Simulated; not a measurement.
The calculation used DFT PBE, scalar-relativistic, plane waves, PAW. All cells share a 420 eV cutoff and Γ-centred k meshes spaced at most about 0.3 Å⁻¹ (about 0.25 or finer for metals, 2π included). No spin polarisation.

All energies are static (0 K, no zero-point motion).

Task: Order these relaxed structures of Sb3S2 by energy, lowest first, with the energy over the lowest of them.
A.

Space group P4/mmm (No. 123). a = 5.775 Å, b = 5.775 Å, c = 4.758 Å, α = 90.00°, β = 90.00°, γ = 90.00°
```
atom  site  symmetry       x       y       z
  Sb    2e      mmm. 0.5000  0.0000  0.5000
  Sb    1b     4/mmm  0.0000  0.0000  0.5000
   S    2h       4mm  0.5000  0.5000  0.2123
```

B.

Space group P-4m2 (No. 115). a = 3.463 Å, b = 3.463 Å, c = 10.112 Å, α = 90.00°, β = 90.00°, γ = 90.00°
```tsv
atom	site	symmetry	x	y	z
Sb	1a	-4m2	0.0000	0.0000	0.0000
Sb	2g	2mm.	0.5000	0.0000	0.6184
S	2g	2mm.	0.5000	0.0000	0.2358
```

C.

Space group R3m:H (No. 160). a = 6.558 Å, b = 6.558 Å, c = 13.700 Å, α = 90.00°, β = 90.00°, γ = 120.00°
| atom | site | symmetry | x | y | z |
| --- | --- | --- | --- | --- | --- |
| Sb | 9b | .m | 0.1519 | 0.8481 | 0.1037 |
| S | 3a | 3m | 0.3333 | 0.6667 | 0.9645 |
| S | 3a | 3m | 0.3333 | 0.6667 | 0.6256 |

Result: B (0 meV/atom), C (58 meV/atom), A (211 meV/atom). Counting S atoms around Sb (those within 1.25 times the shortest such distance or 1.15 times the sum of covalent radii, 1.27 where that leaves under three; a plus sign parts nearer from farther groups; the shortest distance is added where it exceeds 1.18 times the sum of covalent radii; a slash parts the counts of unlike sites): B has Sb 4/4 from 2.9 Å; C has Sb 2+1; A has Sb 4 from 3.2 Å/8+8 from 4.3 Å. C holds Sb–Sb units of three or more atoms (shortest 2.99 Å); A holds Sb–Sb nets (shortest 2.89 Å) and S–S pairs (shortest 2.02 Å) (bonds between like non-metal atoms; other contacts aren't counted). All come from invented guesses. The lowest form computed isn't among them: it has the anti-tetradymite type, space group R-3m (No. 166), 26.4 Å³/atom and lies 266 meV/atom below the best shown. Even the lowest of the cells shown lies +0.20 eV/atom against the elements.

Weakly bound directions are ill-defined at this level, which has no dispersion term (R3m), and this can change margins and order among such cells. Spin–orbit coupling, which can matter for Sb, is left out. In P-4m2, R3m, P4/mmm an odd number of electrons in the primitive cell allows no gap without spin; a larger cell or a magnetic state could open one. Cells relaxed within their symmetry can be saddle points. Some candidate types were left out of the draw beforehand, so a known form may be missing.
